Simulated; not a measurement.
The system is AgAu.

```
Ag Au
1.0
     0.00000    2.58378    2.58378
     2.58378    0.00000    2.58378
     2.58378    2.58378    0.00000
Ag Au
1 1
Direct
  0.50000 0.50000 0.50000
  0.00000 0.00000 0.00000
```

The cell was built by a generator and needn't be a form met in nature.

```yaml
Program: an electronic-structure code
Task: relaxation of cell and atoms
Functional: HSEsol
Potentials_or_basis: built-in PAW
Cutoff: "420 eV (not typed: the program's choice for these potentials)"
k_mesh: 5 × 5 × 5
Occupations: fermi-dirac, width 0.05 eV
Spin: no spin polarisation
```

At the start: volume 17.25 Å³/atom.

Q: Where does the relaxation end?

A: It ends after 7 steps and the volume is 19.75 Å³/atom (+14.5 %); space group Fm-3m (No. 225, to 0.05 Å).

Step by step:
| step | energy change (eV) | largest force (eV/Å) | volume (Å³) |
| --- | --- | --- | --- |
| 1 | 0.0000 | 0.0000 | 34.50 |
| 2 | -0.2528 | 0.0000 | 39.79 |
| 3 | -0.2534 | 0.0000 | 39.59 |
| 4 | -0.2535 | 0.0000 | 39.53 |
| 5 | -0.2564 | 0.0000 | 39.53 |
| 6 | -0.2565 | 0.0000 | 39.50 |
| 7 | -0.2565 | 0.0000 | 39.50 |

Final structure:
```
CELL_PARAMETERS angstrom
0.00000 2.70313 2.70313
2.70313 0.00000 2.70313
2.70313 2.70313 0.00000
ATOMIC_POSITIONS crystal
Ag 0.50000 0.50000 0.50000
Au 0.00000 0.00000 0.00000
```

Caveat: the k mesh is coarse (spacing up to 0.42 Å⁻¹), so the values aren't converged, least of all with exact exchange; the plane-wave basis is chosen anew once the cell has moved, so the energies of steps on either side of that aren't comparable; the PAW data sets come from PBE, with cores solved anew for the run's functional, which leaves a small shift of forces and pressure.

Cost: the HSEsol cell relaxation behind this (2 atoms in its input) needed 67 s (wall time) on one NVIDIA H100 GPU, with 2 threads of AMD EPYC 7R13 (Zen 3). The host was shared with other jobs. The program was a development build.
